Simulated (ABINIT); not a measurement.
Runs of ABINIT 10.8.3 (patched build) on TiP. Symmetry: F-43m, No. 216, cubic system. Conventional cell: a = 5.551 Å, b = 5.551 Å, c = 5.551 Å, α = 90.00°, β = 90.00°, γ = 90.00°. Ti (site symmetry -43m) has 4 P at 2.40 Å as nearest neighbours. Around P (site symmetry -43m) lie 4 Ti at 2.40 Å. The cell was built by a generator and needn't be a form met in nature.

```csv
level,gap on the mesh (eV),pressure (GPa)
PBEsol,none,(a)
LDA,none,-4.8
AM05,none,-2.6
BLYP,none,(b)
r2SCAN,none,1.9
SCAN,none,2.0
TB-mBJ,none,-
```

Alike in all rows: task band structure; potentials or basis JTH PAW PBE v2.0; no spin polarisation; cell as given; k mesh 8 × 8 × 8; cutoff (eV) 653; smearing fermi-dirac 0.05 eV.

Question: Estimate the missing entries.

Answer: (a) -2.7; (b) 3.8.

Caveats: the PAW data sets were made with another functional, which shifts forces and pressure a little; the constant c of TB-mBJ comes from the pseudo density here, which moves gaps by up to 0.3 eV between sets of potentials (some runs).

A gap of «none» marks a metal or a gap under the smearing width.

Run times: 7 timed runs behind this (inputs of 2 atoms) needed 71 s to 7.3 min of wall time each (median 78 s), on one thread of Arm Neoverse V2. For example: LDA band structure, 71 s; AM05 band structure, 78 s; SCAN band structure, 4.3 min; TB-mBJ band structure, 7.3 min. Each time covers all that its run computed. The hosts were shared with other jobs.
